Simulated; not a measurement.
Theory: DFT PBE, scalar-relativistic, plane waves, PAW. Cutoff 420 eV, Γ-centred meshes of about 0.25 Å⁻¹ or finer for metals and 0.3 Å⁻¹ for insulators (2π included), Gaussian smearing. No spin polarisation.

A search over trial structures of MgZr2N4 gave this relaxed cell.

```yaml
crystal:
  lattice:
    - [5.49947, -2.15950, 0.00000]
    - [5.49947, 2.15950, 0.00000]
    - [-0.67583, 0.00000, 3.83969]
  atoms:
    - { symbol: Mg, position: [0.00000, 0.00000, 0.50000] }
    - { symbol: Zr, position: [0.64582, 0.64582, 0.97481] }
    - { symbol: Zr, position: [0.35418, 0.35418, 0.02519] }
    - { symbol: N, position: [0.83862, 0.83862, 0.10525] }
    - { symbol: N, position: [0.16138, 0.16138, 0.89475] }
    - { symbol: N, position: [0.55042, 0.55042, 0.40030] }
    - { symbol: N, position: [0.44958, 0.44958, 0.59970] }
```

Q: Does it survive phonon and random-displacement tests?

A: As far as tested, yes. The phonons at Γ show no imaginary mode. After random moves of the atoms it relaxes back. Other q points weren't tested. The optical modes at Γ run from 101 to 998 cm⁻¹ without the long-range field that lifts LO modes in polar insulators. Mg has 2 N at 2.14 Å, 4 N at 2.28 Å and 4 Zr at 3.10 Å; Zr is surrounded by 6 N at 2.09–2.39 Å, 2 Mg at 3.10 Å and 3 Zr at 3.13–3.25 Å; N on its first site has 3 Zr at 2.09–2.19 Å and 1 Mg at 2.14 Å; around N on its second site lie 1 N at 1.46 Å, 1 Zr at 2.11 Å, 2 Mg at 2.28 Å and 2 Zr at 2.30–2.39 Å.

Wall time of the runs, where recorded: PBE cell relaxation (7 atoms), 71 s on one thread; PBE phonon run, 9.1 min on 3 threads. They ran on AMD EPYC 7R43 (Zen 3). Launch command of the longer: `dft run input.yaml --threads 3 --pin off --max-ram 7680MiB --backend cpu --events-out ev --progress --plain --runs-dir out`. The times give a sense of scale, and aren't a controlled comparison. The hosts were shared with other jobs. The program was a development build.
